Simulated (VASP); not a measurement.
# BeH2O2 (P2_12_12_1) in VASP: settings compared, part 2 of 2

VASP 6.6.1. Earlier steps stand in the parts before.

## (3) Electric field gradients, PBEsol

The input, INCAR:

```
SYSTEM = BeH2O2
  PREC = Accurate
  ENCUT = 520
  EDIFF = 1E-8
  ISMEAR = -1
  SIGMA = 0.02
  LREAL = Auto
  LASPH = .True.
  NELM = 100
  ALGO = Fast
  ISIF = 2
  LWAVE = .False.
  LCHARG = .False.
  GGA = PS
  LEFG = .True.
  NBANDS = 48
```

The input, KPOINTS:

```
regular mesh
0
Gamma
  5 5 3
  0 0 0
```

The input, POSCAR:

```
BeH2O2
1.0
    4.5356000000      0.0000000000      0.0000000000
    0.0000000000      4.6317000000      0.0000000000
    0.0000000000      0.0000000000      7.0379000000
Be H O
4 8 8
Direct
    0.0426908791      0.6922762035      0.6260397378
    0.4573091209      0.3077237965      0.1260397378
    0.5426908791      0.8077237965      0.3739602622
    0.9573091209      0.1922762035      0.8739602622
    0.2762491387      0.0894421828      0.5787313005
    0.2237508613      0.9105578172      0.0787313005
    0.7762491387      0.4105578172      0.4212686995
    0.7237508613      0.5894421828      0.9212686995
    0.3526449818      0.4107565471      0.7847727946
    0.1473550182      0.5892434529      0.2847727946
    0.8526449818      0.0892434529      0.2152272054
    0.6473550182      0.9107565471      0.7152272054
    0.1713158506      0.1145781718      0.0565992532
    0.3286841494      0.8854218282      0.5565992532
    0.6713158506      0.3854218282      0.9434007468
    0.8286841494      0.6145781718      0.4434007468
    0.1557014308      0.3938287796      0.7257349637
    0.3442985692      0.6061712204      0.2257349637
    0.6557014308      0.1061712204      0.2742650363
    0.8442985692      0.8938287796      0.7742650363
```

Potentials or basis: VASP PAW PBE potentials, release 64 (Be, H, O).

The run is started by

```bash
> cat potpaw_PBE.64/Be/POTCAR potpaw_PBE.64/H/POTCAR potpaw_PBE.64/O/POTCAR > POTCAR
> mpirun -np 1 vasp_std > vasp.out
```

OUTCAR:

```text
SYSTEM = BeH2O2
   PREC = Accurate
   ENCUT = 520
   EDIFF = 1E-8
   ISMEAR = -1
   LREAL = Auto
   LASPH = .True.
   NELM = 100
   ISIF = 2
   GGA = PS

 ion  position               nearest neighbor table
   1  0.043  0.692  0.626-  17 1.63  14 1.65  16 1.65  20 1.66
   2  0.457  0.308  0.126-  18 1.63  13 1.65  15 1.65  19 1.66
   3  0.543  0.808  0.374-  19 1.63  16 1.65  14 1.65  18 1.66
   4  0.957  0.192  0.874-  20 1.63  15 1.65  13 1.65  17 1.66
   5  0.276  0.089  0.579-  14 0.99
   6  0.224  0.911  0.079-  13 0.99
   7  0.776  0.411  0.421-  16 0.99
   8  0.724  0.589  0.921-  15 0.99
   9  0.353  0.411  0.785-  17 0.99
  10  0.147  0.589  0.285-  18 0.99
  11  0.853  0.089  0.215-  19 0.99
  12  0.647  0.911  0.715-  20 0.99
  13  0.171  0.115  0.057-   6 0.99   2 1.65   4 1.65
  14  0.329  0.885  0.557-   5 0.99   1 1.65   3 1.65
  15  0.671  0.385  0.943-   8 0.99   4 1.65   2 1.65
  16  0.829  0.615  0.443-   7 0.99   3 1.65   1 1.65
  17  0.156  0.394  0.726-   9 0.99   1 1.63   4 1.66
  18  0.344  0.606  0.226-  10 0.99   2 1.63   3 1.66
  19  0.656  0.106  0.274-  11 0.99   3 1.63   2 1.66
  20  0.844  0.894  0.774-  12 0.99   4 1.63   1 1.66

[... 1118 lines left out ...]
  free  energy   TOTEN  =      -119.4045934024 eV

  energy  without entropy=     -119.4045934024  energy(sigma->0) =     -119.40459340

 Electric field gradients (V/A^2)
---------------------------------------------------------------------
 ion       V_xx      V_yy      V_zz      V_xy      V_xz      V_yz
---------------------------------------------------------------------
   1      -0.087    -0.603     0.690     0.117    -0.365     0.455
   2      -0.087    -0.603     0.690     0.117     0.365    -0.455
   3      -0.087    -0.603     0.690    -0.117     0.365     0.455
   4      -0.087    -0.603     0.690    -0.117    -0.365    -0.455
   5     -14.191    31.036   -16.845   -11.079    -2.217     6.593
   6     -14.191    31.036   -16.845   -11.079     2.217    -6.593
[... 12 lines left out ...]
  19      71.468   -39.625   -31.843   -14.372   -50.661   -17.039
  20      71.468   -39.625   -31.843   -14.372    50.661    17.039
---------------------------------------------------------------------

 Electric field gradients after diagonalization (V/A^2)
 (convention: |V_zz| > |V_xx| > |V_yy|)
----------------------------------------------------------------------
 ion       V_xx      V_yy      V_zz     asymmetry (V_yy - V_xx)/ V_zz
----------------------------------------------------------------------
   1      -0.820    -0.113     0.933       0.758
   2      -0.820    -0.113     0.933       0.758
   3      -0.820    -0.113     0.933       0.758
   4      -0.820    -0.113     0.933       0.758
   5     -18.106   -16.431    34.537       0.049
   6     -18.106   -16.431    34.537       0.049
[... 12 lines left out ...]
  19     -68.357   -24.172    92.529       0.478
  20     -68.357   -24.172    92.529       0.478
----------------------------------------------------------------------

           NMR quadrupolar parameters

 Cq : quadrupolar parameter    Cq=e*Q*V_zz/h
 eta: asymmetry parameters     (V_yy - V_xx)/ V_zz
 Q  : nuclear electric quadrupole moment in mb (millibarn)
----------------------------------------------------------------------
 ion       Cq(MHz)       eta       Q (mb)
----------------------------------------------------------------------
   1       0.002       0.758       1.000
   2       0.002       0.758       1.000
   3       0.002       0.758       1.000
   4       0.002       0.758       1.000
   5       0.084       0.049       1.000
   6       0.084       0.049       1.000
[... 12 lines left out ...]
  19       0.224       0.478       1.000
  20       0.224       0.478       1.000
----------------------------------------------------------------------
```

OSZICAR:

```text
N       E                     dE             d eps       ncg     rms          rms(c)
DAV:   1     0.315422547390E+03    0.31542E+03   -0.33482E+04  1728   0.125E+03
DAV:   2    -0.106167529376E+03   -0.42159E+03   -0.40737E+03  2152   0.297E+02
DAV:   3    -0.129729339178E+03   -0.23562E+02   -0.23441E+02  2248   0.740E+01
[... 14 lines left out ...]
RMM:  18    -0.119404593483E+03    0.81941E-07   -0.57825E-07  2382   0.280E-03    0.156E-03
RMM:  19    -0.119404593417E+03    0.66043E-07   -0.24600E-07  2271   0.202E-03    0.291E-04
RMM:  20    -0.119404593417E+03    0.23647E-09   -0.11625E-07  2257   0.154E-03    0.615E-04
RMM:  21    -0.119404593405E+03    0.11749E-07   -0.24825E-08  1736   0.874E-04    0.962E-05
RMM:  22    -0.119404593402E+03    0.29768E-08   -0.36748E-09  1594   0.330E-04
   1 F= -.11940459E+03 E0= -.11940459E+03  d E =-.265133E-11
```

stdout:

```text
POSCAR found type information on POSCAR BeH O
 POSCAR found :  3 types and      20 ions
 scaLAPACK will be used
 -----------------------------------------------------------------------------
[... 19 lines left out ...]
     0.0000632    -0.1196260    -0.4657803    -0.5096655     0.3135940    -0.2434758
[... 100 lines left out ...]
     0.0000116     0.9833130    -0.8502942    -2.2970076    -7.4061548     7.7394085
     0.0000158     0.9833130    -0.8502942    -2.2970076    -7.4061548     7.7394084
     0.0000215     0.9833130    -0.8502942    -2.2970076    -7.4061548     7.7394084
     0.0000293     0.9833130    -0.8502942    -2.2970076    -7.4061548     7.7394084

ion  11
     0.0000116    -0.9400119     0.8128508    -2.1958568    -7.0800182     7.3985967
     0.0000158    -0.9400119     0.8128508
```

It took 2.6 min on 1 thread of AMD EPYC 9R14 (Zen 4), shared host; peak memory 0.26 GiB.

Results:

```yaml
Free_energy: -119.4046 eV
Pressure: -1.5 GPa
Largest_force: 0.365 eV/Å
Band_gap_on_the_k_mesh: 5.55 eV, direct
```

Forces in eV/Å, atoms in the order of the input:
```
Be  -0.005 -0.007 -0.003
Be   0.005  0.007 -0.003
Be  -0.005  0.007  0.003
Be   0.005 -0.007  0.003
H   -0.097  0.330  0.099
H    0.097 -0.330  0.099
H   -0.097 -0.330 -0.099
H    0.097  0.330 -0.099
H    0.324  0.004  0.169
H   -0.324 -0.004  0.169
H    0.324 -0.004 -0.169
H   -0.324  0.004 -0.169
O   -0.105  0.299 -0.044
O    0.105 -0.299 -0.044
O   -0.105 -0.299  0.044
O    0.105  0.299  0.044
O   -0.283 -0.051 -0.123
O    0.283  0.051 -0.123
O   -0.283  0.051  0.123
O    0.283 -0.051  0.123
```

Electric field gradients, principal values (V/Å²):
```
atom      Vxx      Vyy     Vzz
1 Be   -0.113   -0.820   0.933
2 Be   -0.113   -0.820   0.933
3 Be   -0.113   -0.820   0.933
4 Be   -0.113   -0.820   0.933
 5 H  -16.431  -18.106  34.537
 6 H  -16.431  -18.106  34.537
 7 H  -16.431  -18.106  34.537
 8 H  -16.431  -18.106  34.537
 9 H  -16.257  -17.719  33.976
10 H  -16.257  -17.719  33.976
11 H  -16.257  -17.719  33.976
12 H  -16.257  -17.719  33.976
13 O  -22.941  -70.421  93.361
14 O  -22.941  -70.421  93.361
15 O  -22.941  -70.421  93.361
16 O  -22.941  -70.421  93.361
17 O  -24.172  -68.357  92.529
18 O  -24.172  -68.357  92.529
19 O  -24.172  -68.357  92.529
20 O  -24.172  -68.357  92.529
```

Caveat: the PAW data sets were made with another functional, which shifts forces and pressure a little; an odd mesh through Γ misses points on the zone boundary, where band edges often lie.
